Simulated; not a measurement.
# Does the structure type survive?

These are results of an electronic-structure code, DFT r2SCAN, scalar-relativistic, plane waves, PAW, not measurements. Settings: cutoff 500 eV, Γ-centred meshes no coarser than 0.19 Å⁻¹ for metals and 0.3 Å⁻¹ for insulators (2π included), Gaussian smearing.

Each formula is placed on the named type at a guessed volume, then cell and atoms relax at zero pressure without lowering the symmetry. Keeping the type says nothing about stability against other structures or lower symmetry. Neighbours of an atom are counted within 25 % of the shortest distance of their pair. The atoms listed around a site end at a clear gap in distance instead, so their number can differ.

Q: Does Li keep the omega type (P6/mmm, No. 191)?

A: Yes: a = 4.984 Å, c = 2.933 Å. Li on Wyckoff site a (1 atom of the primitive cell) has 2 Li at 2.93 Å and 12 Li at 3.23 Å; Li on Wyckoff site d (2 atoms of the primitive cell) is coordinated by 5 Li at 2.88–2.93 Å and 6 Li at 3.23 Å.

Q: Li on the beta-tin type (I4_1/amd, No. 141): does the type hold?

A: Yes: a = 5.376 Å, c = 2.913 Å. Li is coordinated by 6 Li at 2.79–2.91 Å (next Li at 3.46 Å).

Q: V on the beta-tin type (I4_1/amd, No. 141): does the type hold?

A: Only loosely: it keeps the symmetry, but the neighbours change from V 10 V to V 6 V. It has a = 4.633 Å, c = 2.558 Å. V has 4 V at 2.40 Å and 2 V at 2.56 Å (next V at 3.01 Å).

Q: V on the alpha-gallium type (Cmce, No. 64): does the type hold?

A: No, it ends in Fmmm (No. 69) with a = 2.816 Å, b = 4.351 Å, c = 8.922 Å. Around V lie 7 V at 2.41–2.59 Å, 2 V at 2.82 Å and 2 V at 2.99 Å (next V at 3.54 Å).

Cost: 4 timed runs behind this (r2SCAN cell relaxation; inputs of 2 to 3 atoms) took 11 s to 2.9 min of wall time each, on 1 to 4 threads (processor not recorded). The program was a development build.
